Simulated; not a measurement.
Level of theory: DFT PBE, scalar-relativistic, plane waves, PAW. Several structures of Y3SiO were relaxed, and the powder pattern of one of them was computed from 10° to 70° in 2θ (λ = 1.5406 Å; lines under 1 % are left out).

Cu Kα1 powder pattern (kinematic, no thermal factors).
| 2θ (°) | relative intensity |
| --- | --- |
| 15.50 | 9 |
| 17.33 | 12 |
| 21.96 | 10 |
| 24.36 | 83 |
| 27.89 | 31 |
| 28.09 | 100 |
| 31.29 | 9 |
| 32.09 | 69 |
| 32.28 | 24 |
| 33.01 | 24 |
| 33.05 | 33 |
| 35.03 | 17 |
| 35.08 | 3 |
| 35.80 | 8 |
| 39.17 | 49 |
| 44.24 | 27 |
| 44.78 | 12 |
| 45.37 | 3 |
| 46.06 | 6 |
| 47.60 | 14 |
| 47.73 | 2 |
| 47.86 | 2 |
| 48.27 | 4 |
| 48.42 | 7 |
| 49.92 | 2 |
| 50.47 | 8 |
| 51.07 | 4 |
| 51.60 | 6 |
| 51.66 | 52 |
| 53.23 | 33 |
| 53.53 | 2 |
| 53.76 | 2 |
| 55.19 | 4 |
| 55.82 | 10 |
| 57.64 | 8 |
| 57.68 | 1 |
| 58.07 | 6 |
| 58.13 | 4 |
| 58.56 | 13 |
| 58.64 | 2 |
| 61.08 | 10 |
| 61.53 | 10 |
| 61.60 | 1 |
| 61.67 | 1 |
| 63.43 | 1 |
| 63.48 | 2 |
| 64.78 | 7 |
| 65.10 | 1 |
| 65.72 | 4 |
| 65.86 | 1 |
| 66.17 | 6 |
| 67.00 | 9 |
| 67.11 | 1 |
| 67.38 | 1 |
| 67.55 | 3 |
| 67.67 | 5 |
| 69.34 | 6 |
| 69.83 | 3 |
| 69.90 | 4 |

Task: Which structure gives it?
A.

Space group P4mm (No. 99). a = 4.663 Å, b = 4.663 Å, c = 7.444 Å, α = 90.00°, β = 90.00°, γ = 90.00°
```csv
atom,site,symmetry,x,y,z
Y,2c,2mm.,0.5000,0.0000,0.7830
Y,1a,4mm,0.0000,0.0000,0.3561
Si,1a,4mm,0.0000,0.0000,0.9960
O,1b,4mm,0.5000,0.5000,0.7720
```

B.

Space group Amm2 (No. 38). a = 11.453 Å, b = 4.091 Å, c = 11.424 Å, α = 90.00°, β = 90.00°, γ = 90.00°
| atom | site | symmetry | x | y | z |
| --- | --- | --- | --- | --- | --- |
| Y | 4c | .m. | 0.3421 | 0.5000 | 0.1638 |
| Y | 2a | mm2 | 0.0000 | 0.0000 | 0.0867 |
| Y | 2b | mm2 | 0.5000 | 0.5000 | 0.4651 |
| Y | 4c | .m. | 0.1579 | 0.0000 | 0.3703 |
| Si | 4c | .m. | 0.2464 | 0.0000 | 0.0224 |
| O | 2a | mm2 | 0.0000 | 0.0000 | 0.2712 |
| O | 2b | mm2 | 0.5000 | 0.5000 | 0.0585 |

C.

Space group Pm-3m (No. 221). a = 4.661 Å, b = 4.661 Å, c = 4.661 Å, α = 90.00°, β = 90.00°, γ = 90.00°
```
atom  site  symmetry       x       y       z
   Y    3d    4/mm.m  0.5000  0.0000  0.0000
  Si    1b      m-3m  0.5000  0.5000  0.5000
   O    1a      m-3m  0.0000  0.0000  0.0000
```

Result: B. Its strongest line, at 2θ = 28.09°, has d = λ/(2 sin θ) = 3.174 Å and is the (3 0 2) reflection of the conventional Amm2 cell with a = 11.453 Å, b = 4.091 Å, c = 11.424 Å. The others have their strongest lines at 29.6° (A); 33.3° (C).

The cells needn't be stable.
